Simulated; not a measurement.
The system is PtRh.

```
Rh Pt
1.0
     0.00000    2.58333    2.58333
     2.58333    0.00000    2.58333
     2.58333    2.58333    0.00000
Rh Pt
1 1
Direct
  0.50000 0.50000 0.50000
  0.00000 0.00000 0.00000
```

The cell was built by a generator and needn't be a form met in nature.

Base run:

| Quantity | Value |
| --- | --- |
| Program | unnamed code |
| Functional | PBEsol |
| Potentials or basis | built-in PAW |
| Cutoff | 420 eV (not typed: the program's choice for these potentials) |
| k mesh | 9 × 9 × 9 |
| Occupations | fermi-dirac, width 0.05 eV |
| Spin | no spin polarisation |

Its results: band gap on the k mesh none (metal or under the smearing width); pressure -8.0 GPa.

Q: The run is repeated on the same cell with these changes: hubbard terms from none to Pt d U = 4 eV, Rh d U = 4 eV; hubbard projectors from none to ortho-atomic (the default). What comes out?

A: Band gap on the k mesh none (metal or under the smearing width); pressure -6.0 GPa.

Caveats: the PAW data sets come from PBE, with cores solved anew for the run's functional, which leaves a small shift of forces and pressure; U without spin polarisation on a metal has little footing (some runs); the U is typed as a test and isn't derived for this compound (some runs).

Of two timed runs behind this (inputs of 2 atoms), the shorter needed 2 s of wall time and the longer 3 s, on 2 threads of Intel Xeon Platinum 8488C (Sapphire Rapids). Launch command: `dft run input.yaml --threads 2 --pin off --max-ram 5632MiB --backend cpu --events-out ev --progress --plain --runs-dir out`. The hosts were shared, and the program was a development build.
